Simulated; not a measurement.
**BeS (honeycomb monolayer) from LDA to hybrids**

All numbers come from a plane-wave code. The calculation is spin-unpolarised, and the structure need not be a phase that has been made.

The cell is BeS (honeycomb monolayer); cell and atoms were relaxed with r2SCAN. The sheet's in-plane cell has a = 3.449 Å, b = 3.449 Å (γ = 120.0°), and its outermost atoms lie 0.00 Å apart along the normal. Around Be lie 3 S at 1.99 Å; around S lie 3 Be at 1.99 Å.

```
CELL_PARAMETERS angstrom
3.44874 0.00000 0.00000
-1.72437 2.98670 0.00000
0.00000 0.00000 24.60000
ATOMIC_POSITIONS crystal
Be 0.33333 0.66667 0.33333
S 0.66667 0.33333 0.33333
```
The sheet repeats along a and b alone.

Relaxed lattice by functional, symmetry kept:
```
functional   k mesh  a (Å)  thickness (Å)
       PBE  12×12×1  3.453           0.00
    r2SCAN  12×12×1  3.449           0.00
    PBEsol  12×12×1  3.437           0.00
       LDA  12×12×1  3.408           0.00
     HSE06    6×6×1  3.442           0.00
```

Gaps on the r2SCAN cell, each the least over its mesh and the special points:
```json
{"level": "LDA", "k mesh": "12×12×1", "gap (eV)": "4.29", "kind": "indirect", "edges": "K → M", "least direct gap (eV)": "4.43"}
{"level": "PBE", "k mesh": "12×12×1", "gap (eV)": "4.48", "kind": "indirect", "edges": "K → M", "least direct gap (eV)": "4.61"}
{"level": "r2SCAN", "k mesh": "12×12×1", "gap (eV)": "5.06", "kind": "indirect", "edges": "K → M", "least direct gap (eV)": "5.25"}
{"level": "r2SCANh", "k mesh": "6×6×1", "gap (eV)": "5.71", "kind": "indirect", "edges": "K → M", "least direct gap (eV)": "5.92"}
{"level": "HSE06", "k mesh": "6×6×1", "gap (eV)": "5.60", "kind": "indirect", "edges": "K → M", "least direct gap (eV)": "5.79"}
{"level": "PBE0", "k mesh": "6×6×1", "gap (eV)": "6.35", "kind": "indirect", "edges": "K → M", "least direct gap (eV)": "6.54"}
```
PBE: smearing of 0.02 eV; the others have fixed occupations.
Wave cutoffs: 420 eV, 500 eV (r2SCAN, r2SCANh). Set aside, since their points miss a band edge that the other levels read or their mesh is too coarse: LC-ωPBE.

With HSE06 the valence top lies at K and the conduction bottom at M, 5.60 eV higher; the smallest vertical gap, at K, is 5.79 eV.

r2SCAN covers 52 % of the step from PBE to HSE06. Among these functionals the gap stays indirect.

The meshes of the hybrids are coarse, so their gaps aren't converged to the digits shown.

Timing: 11 timed runs behind this (inputs of 2 atoms) took 2.2 to 78 s of wall time each (median 27 s), on 2 threads of AMD EPYC 7R13 (Zen 3), plus one NVIDIA H100 GPU for 8 of the runs. Among them: LDA single point, 2.2 s on 2 threads; r2SCAN single point, 5.5 s on 2 threads; PBEsol relaxation, 18 s on one NVIDIA H100 GPU, with 2 threads; PBE relaxation, 28 s on one NVIDIA H100 GPU, with 2 threads; HSE06 single point, 46 s on one NVIDIA H100 GPU, with 2 threads; HSE06 relaxation, 78 s on one NVIDIA H100 GPU, with 2 threads. This isn't a like-for-like benchmark. The hosts were shared, and the program was a development build.
